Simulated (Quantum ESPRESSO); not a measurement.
Input of a Quantum ESPRESSO 7.5 run:

Contents of pw.in:

```
&CONTROL
  calculation = 'scf'
  prefix = 'pwscf'
  outdir = './tmp'
  pseudo_dir = './pseudo'
  tprnfor = .true.
  tstress = .true.
  disk_io = 'low'
/
&SYSTEM
  ibrav = 0
  nat = 2
  ntyp = 2
  ecutwfc = 97
  nbnd = 16
  input_dft = 'wc'
  occupations = 'smearing'
  smearing = 'fd'
  degauss = 0.00367493
/
&ELECTRONS
  conv_thr = 4d-10
  electron_maxstep = 120
  mixing_beta = 0.5
/
ATOMIC_SPECIES
Ga    69.7230 Ga.upf
F     18.9984 F.upf
CELL_PARAMETERS bohr
   5.4568772814    0.0000000000    0.0000000000
   0.0000000000    5.4568772814    0.0000000000
   0.0000000000    0.0000000000    7.4004148692
ATOMIC_POSITIONS bohr
Ga     0.0000000000    0.0000000000    0.0000000000
F      2.7284386407    2.7284386407    3.7002074346
K_POINTS automatic
6 6 6 1 1 1
```

File gamma.in:

```
&CONTROL
  calculation = 'bands'
  prefix = 'pwscf'
  outdir = './tmp'
  pseudo_dir = './pseudo'
  disk_io = 'low'
  verbosity = 'high'
/
&SYSTEM
  ibrav = 0
  nat = 2
  ntyp = 2
  ecutwfc = 97
  nbnd = 16
  input_dft = 'wc'
  occupations = 'smearing'
  smearing = 'fd'
  degauss = 0.00367493
/
&ELECTRONS
  conv_thr = 1d-08
  electron_maxstep = 120
  mixing_beta = 0.5
  diago_full_acc = .true.
/
ATOMIC_SPECIES
Ga    69.7230 Ga.upf
F     18.9984 F.upf
CELL_PARAMETERS bohr
   5.4568772814    0.0000000000    0.0000000000
   0.0000000000    5.4568772814    0.0000000000
   0.0000000000    0.0000000000    7.4004148692
ATOMIC_POSITIONS bohr
Ga     0.0000000000    0.0000000000    0.0000000000
F      2.7284386407    2.7284386407    3.7002074346
K_POINTS crystal
1
0.0 0.0 0.0 1
```

Contents of scf2.in:

```
&CONTROL
  calculation = 'scf'
  prefix = 'pwscf'
  outdir = './tmp'
  pseudo_dir = './pseudo'
  tprnfor = .true.
  tstress = .true.
  disk_io = 'low'
/
&SYSTEM
  ibrav = 0
  nat = 2
  ntyp = 2
  ecutwfc = 97
  nbnd = 16
  input_dft = 'wc'
  occupations = 'fixed'
/
&ELECTRONS
  conv_thr = 1d-13
  electron_maxstep = 120
  mixing_beta = 0.5
  startingpot = 'file'
/
ATOMIC_SPECIES
Ga    69.7230 Ga.upf
F     18.9984 F.upf
CELL_PARAMETERS bohr
   5.4568772814    0.0000000000    0.0000000000
   0.0000000000    5.4568772814    0.0000000000
   0.0000000000    0.0000000000    7.4004148692
ATOMIC_POSITIONS bohr
Ga     0.0000000000    0.0000000000    0.0000000000
F      2.7284386407    2.7284386407    3.7002074346
K_POINTS automatic
6 6 6 1 1 1
```

The input ph.in:

```
phonons of GaF
&INPUTPH
  prefix = 'pwscf'
  outdir = './tmp'
  tr2_ph = 1d-16
  fildyn = 'dyn'
  niter_ph = 60
  alpha_mix(1) = 0.7
  epsil = .true.
/
0.0000000000 0.0000000000 0.0000000000
```

dynmat.in

```
&INPUT
  fildyn = 'dyn'
  asr = 'crystal'
  lperm = .true.
  filout = 'dynmat.disp'
  fileig = 'dynmat.eig'
/
```

File dynmat_lo.in:

```
&INPUT
  fildyn = 'dyn'
  asr = 'crystal'
  filout = 'dynmat_lo.disp'
  fileig = 'dynmat_lo.eig'
  q(1) = 0
  q(2) = 0
  q(3) = 1
/
```

relax_v0.99.in

```
&CONTROL
  calculation = 'relax'
  prefix = 'pwscf'
  outdir = './tmp'
  pseudo_dir = './pseudo'
  tprnfor = .true.
  tstress = .true.
  disk_io = 'low'
  nstep = 30
  forc_conv_thr = 0.0001
  etot_conv_thr = 1d-06
/
&SYSTEM
  ibrav = 0
  nat = 2
  ntyp = 2
  ecutwfc = 97
  nbnd = 16
  input_dft = 'wc'
  occupations = 'fixed'
/
&ELECTRONS
  conv_thr = 1d-13
  electron_maxstep = 120
  mixing_beta = 0.5
/
&IONS
  ion_dynamics = 'bfgs'
/
ATOMIC_SPECIES
Ga    69.7230 Ga.upf
F     18.9984 F.upf
CELL_PARAMETERS bohr
   5.4386267194    0.0000000000    0.0000000000
   0.0000000000    5.4386267194    0.0000000000
   0.0000000000    0.0000000000    7.3756641329
ATOMIC_POSITIONS bohr
Ga     0.0000000000    0.0000000000    0.0000000000
F      2.7193133597    2.7193133597    3.6878320664
K_POINTS automatic
6 6 6 1 1 1
```

Contents of ph_v0.99.in:

```
phonons at 0.99 of the volume
&INPUTPH
  prefix = 'pwscf'
  outdir = './tmp'
  tr2_ph = 1d-16
  fildyn = 'dyn_v0.99'
  niter_ph = 60
  alpha_mix(1) = 0.7
/
0.0000000000 0.0000000000 0.0000000000
```

Contents of relax_v1.01.in:

```
&CONTROL
  calculation = 'relax'
  prefix = 'pwscf'
  outdir = './tmp'
  pseudo_dir = './pseudo'
  tprnfor = .true.
  tstress = .true.
  disk_io = 'low'
  nstep = 30
  forc_conv_thr = 0.0001
  etot_conv_thr = 1d-06
/
&SYSTEM
  ibrav = 0
  nat = 2
  ntyp = 2
  ecutwfc = 97
  nbnd = 16
  input_dft = 'wc'
  occupations = 'fixed'
/
&ELECTRONS
  conv_thr = 1d-13
  electron_maxstep = 120
  mixing_beta = 0.5
/
&IONS
  ion_dynamics = 'bfgs'
/
ATOMIC_SPECIES
Ga    69.7230 Ga.upf
F     18.9984 F.upf
CELL_PARAMETERS bohr
   5.4750065749    0.0000000000    0.0000000000
   0.0000000000    5.4750065749    0.0000000000
   0.0000000000    0.0000000000    7.4250011456
ATOMIC_POSITIONS bohr
Ga     0.0000000000    0.0000000000    0.0000000000
F      2.7375032875    2.7375032875    3.7125005728
K_POINTS automatic
6 6 6 1 1 1
```

File ph_v1.01.in:

```
phonons at 1.01 of the volume
&INPUTPH
  prefix = 'pwscf'
  outdir = './tmp'
  tr2_ph = 1d-16
  fildyn = 'dyn_v1.01'
  niter_ph = 60
  alpha_mix(1) = 0.7
/
0.0000000000 0.0000000000 0.0000000000
```

Potentials or basis: unnamed-code NC SR PBE.

The run is started by

```console
$ OMP_NUM_THREADS=1 pw.x -in pw.in > pw.out
$ OMP_NUM_THREADS=1 pw.x -in gamma.in > gamma.out
$ OMP_NUM_THREADS=1 pw.x -in scf2.in > scf2.out
$ OMP_NUM_THREADS=1 ph.x -in ph.in > ph.out
$ OMP_NUM_THREADS=1 dynmat.x -in dynmat.in > dynmat.out
$ OMP_NUM_THREADS=1 dynmat.x -in dynmat_lo.in > dynmat_lo.out
$ OMP_NUM_THREADS=1 pw.x -in relax_v0.99.in > relax_v0.99.out
$ OMP_NUM_THREADS=1 ph.x -in ph_v0.99.in > ph_v0.99.out
$ OMP_NUM_THREADS=1 pw.x -in relax_v1.01.in > relax_v1.01.out
$ OMP_NUM_THREADS=1 ph.x -in ph_v1.01.in > ph_v1.01.out
```

Task: What does it give for the electronic dielectric tensor (diagonal)?

Result: 7.90, 7.90, 6.66.

Task: What does it give for the Born charges (mean of the diagonal)?

Result: Ga +2.47; F -2.28 e.

Task: Estimate the pressure.

Result: -7.5 GPa.

Task: Estimate the highest phonon frequency at Γ, LO-TO splitting left out.

Result: -2 cm⁻¹.

Stress tensor (GPa, compression positive):
```
 -2.52   0.00   0.00
  0.00  -2.52   0.00
  0.00   0.00 -17.42
```

Caveat: the mesh is thin for the dielectric tensor, Born charges and intensities, which usually come out too large; the potentials were made for another functional, which shifts forces and pressure; some modes are imaginary; the cell is more than 3 GPa from zero pressure, which shifts response properties; the Born charges break their sum rule by 0.19 e, a sign of too thin a mesh.

The WC phonon run behind this took 9.7 min (wall time) on one thread of Arm Neoverse V2. The host was shared with other jobs, which can slow a run.
